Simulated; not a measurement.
All numbers below come from an electronic-structure code, DFT PBE, scalar-relativistic, plane waves, PAW. Settings: cutoff 420 eV, Γ-centred meshes spaced at most about 0.3 Å⁻¹, and about 0.25 Å⁻¹ or finer for metals (2π included), Gaussian smearing. Cells run with spin keep no moment; the others have no spin polarisation.

Each guess is relaxed in cell and atoms at zero pressure, on a coarse mesh first where it starts far from rest and then on a converged one. The steps can't lower the symmetry of the start, but it can rise. Energies are static (0 K, no zero-point motion).

Two unrelaxed guesses for GeMo₂:

A.

```xyz
3
Lattice="3.6161 0.0000 0.0000 0.0000 3.6161 0.0000 0.0000 0.0000 4.3368" Properties=species:S:1:pos:R:3 pbc="T T T"
Ge    1.8080    1.8080    0.0000
Mo    0.0000    0.0000    2.1684
Mo    1.8080    1.8080    2.1684
```

B.

```xyz
6
Lattice="-3.4148 3.4148 2.9929 3.4148 -3.4148 2.9929 3.4148 3.4148 -2.9929" Properties=species:S:1:pos:R:3 pbc="T T T"
Ge    0.0000    0.0000    1.4964
Ge    0.0000    0.0000    4.4893
Mo    1.1802    4.5950    0.0000
Mo    2.2347    1.1802    0.0000
Mo    2.2347   -1.1802    2.9929
Mo    1.1802    2.2347    2.9929
```

**Question.** Do they relax into the same structure? If not, which is lower?

**Answer.** No. B ends lower, by 1.07 eV/atom. A: P4/mmm at 18.9 Å³/atom → P4/mmm at 21.0 Å³/atom; B: I4/mcm at 23.3 Å³/atom → I4/mcm at 15.5 Å³/atom. Counting Ge atoms around Mo (those within 1.25 times the shortest such distance or 1.15 times the sum of covalent radii, 1.27 where that leaves under three; the shortest distance is added where it exceeds 1.18 times the sum of covalent radii; a slash parts the counts of unlike sites), the end of A has Mo 2/8 from 3.5 Å and the end of B has Mo 4. The end of B holds Ge–Ge chains (shortest 2.54 Å); in the end of A the shortest Ge–Ge distance is 3.56 Å. End of A. Conventional cell: a = 3.562 Å, c = 4.959 Å. Around Ge lie 2 Mo at 2.48 Å; Mo on its first site is surrounded by 4 Mo at 2.52 Å; Mo on its second site is surrounded by 2 Ge at 2.48 Å and 4 Mo at 2.52 Å. End of B. Conventional cell: a = 6.061 Å, c = 5.076 Å. Ge is surrounded by 2 Ge at 2.54 Å and 8 Mo at 2.64 Å; Mo is surrounded by 1 Mo at 2.54 Å, 4 Ge at 2.64 Å, 6 Mo at 3.08–3.11 Å and 4 Mo at 3.27 Å.

Ends held by symmetry can be saddle points. Even the lowest of the cells shown lies +0.04 eV/atom against the elements. Some structure types and database cells were kept out of the candidates from the start, so a known form may be missing.
